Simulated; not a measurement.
## Structures of BiSb3: which is lowest?

Plane-wave DFT with scalar-relativistic PAW potentials, cutoff 420 eV, Γ-centred meshes chosen by cell and gap, Gaussian smearing with energies taken to zero width. Every cell was relaxed (cell and atoms) in a run of its own, within the symmetry of its start. Functional: PBE.

Relaxed structures (starts from databases or built by putting these elements on another compound's sites):
A. Pm-3m, 4 atoms in the computed cell, a = 4.856 Å; sites (symmetry × multiplicity) Sb 4/mm.m × 3, Bi m-3m × 1; start: built
B. Pm-3n, 8 atoms in the computed cell, a = 6.155 Å; sites (symmetry × multiplicity) Sb -4m.2 × 6, Bi m-3. × 2; start: built

**Question.** Rank them by energy. Could pressure change the order?

**Answer.**
| structure | group | E − E(lowest) (meV/atom) | V (Å³/atom) | gap on mesh (eV) |
| --- | --- | --- | --- | --- |
| A | Pm-3m | 0.0 | 28.63 | 0.00 |
| B | Pm-3n | 57 | 29.14 | 0.00 |

A is lowest, 57 meV/atom under B. The lowest is also the densest of these, so pressure wouldn't bring one of the others in at first order. Other structures may lie lower than all of these, and vibrations aren't counted.

Spin-orbit coupling is left out, which matters for the bands of heavy elements. For Tl, Pb and Bi spin-orbit coupling shifts energies too.

Of two timed runs behind this (PBE cell relaxation; inputs of 4 to 8 atoms), the shorter took 63 s of wall time and the longer 1.8 min, on one thread of Arm Neoverse V1. Launch command: `dft run input.yaml --threads 1 --pin off --max-ram 2560MiB --backend cpu --events-out ev --progress --plain --runs-dir out`. The hosts were shared, and the program was a development build.
